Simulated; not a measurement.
Computed with DFT PBE, scalar-relativistic, plane waves, PAW. All cells share a 420 eV cutoff and Γ-centred k meshes spaced about 0.3 Å⁻¹ or finer (0.25 for metals, 2π included). These runs have no spin polarisation.

These are static total energies at zero pressure.

Compare these two cells of Ti4As2Se, each relaxed at this level.

A.

```cif
data_structure
_symmetry_space_group_name_H-M 'I-42d'
_symmetry_Int_Tables_number 122
_cell_length_a 7.7036
_cell_length_b 7.7036
_cell_length_c 7.7072
_cell_angle_alpha 90.000
_cell_angle_beta 90.000
_cell_angle_gamma 90.000
_cell_volume 457.39
loop_
_atom_site_label
_atom_site_type_symbol
_atom_site_symmetry_multiplicity
_atom_site_Wyckoff_symbol
_atom_site_fract_x
_atom_site_fract_y
_atom_site_fract_z
_atom_site_occupancy
Ti1 Ti 16 e 0.42189 0.17037 0.44907 1
As1 As 8 d 0.25000 0.62695 0.87500 1
Se1 Se 4 a 0.00000 0.50000 0.25000 1
```

B.

```cif
data_structure
_symmetry_space_group_name_H-M 'P-3m1'
_symmetry_Int_Tables_number 164
_cell_length_a 3.4046
_cell_length_b 3.4046
_cell_length_c 12.3923
_cell_angle_alpha 90.000
_cell_angle_beta 90.000
_cell_angle_gamma 120.000
_cell_volume 124.40
loop_
_atom_site_label
_atom_site_type_symbol
_atom_site_symmetry_multiplicity
_atom_site_Wyckoff_symbol
_atom_site_fract_x
_atom_site_fract_y
_atom_site_fract_z
_atom_site_occupancy
Ti1 Ti 2 d 0.33333 0.66667 0.14136 1
Ti2 Ti 2 d 0.66667 0.33333 0.58725 1
As1 As 2 c 0.00000 0.00000 0.27612 1
Se1 Se 1 a 0.00000 0.00000 0.00000 1
```

Question: Which is lower in energy, and by how much?

Answer: A is lower, by 184 meV/atom. A has space group I-42d (No. 122), 16.3 Å³/atom and no gap on its mesh; B has space group P-3m1 (No. 164), 17.8 Å³/atom and no gap. Counting As or Se atoms around Ti (for each partner element, those within 1.25 times its shortest distance or 1.15 times the sum of covalent radii, where it is the nearest in units of that sum or under 1.3; a slash parts the counts of unlike sites), A has Ti 6 and B has Ti 3/6. The denser one is the lower, and pressure would at first widen the difference. Both come from trial cells of a structure search.

Trial moments fell under 0.15 μB along the way in I-42d and P-3m1; another start might hold them. Cells relaxed within their symmetry can be saddle points.

Cost: 4 of the runs behind this (PBE cell relaxation; inputs of 7 to 14 atoms) needed 2.8 to 14 min of wall time each, on one thread of Intel Xeon at 2.5 GHz (Skylake/Cascade Lake). Launch command: `dft run input.yaml --threads 1 --pin off --max-ram 2560MiB --backend cpu --events-out ev --progress --plain --runs-dir out`. The hosts were shared, and the program was a development build.
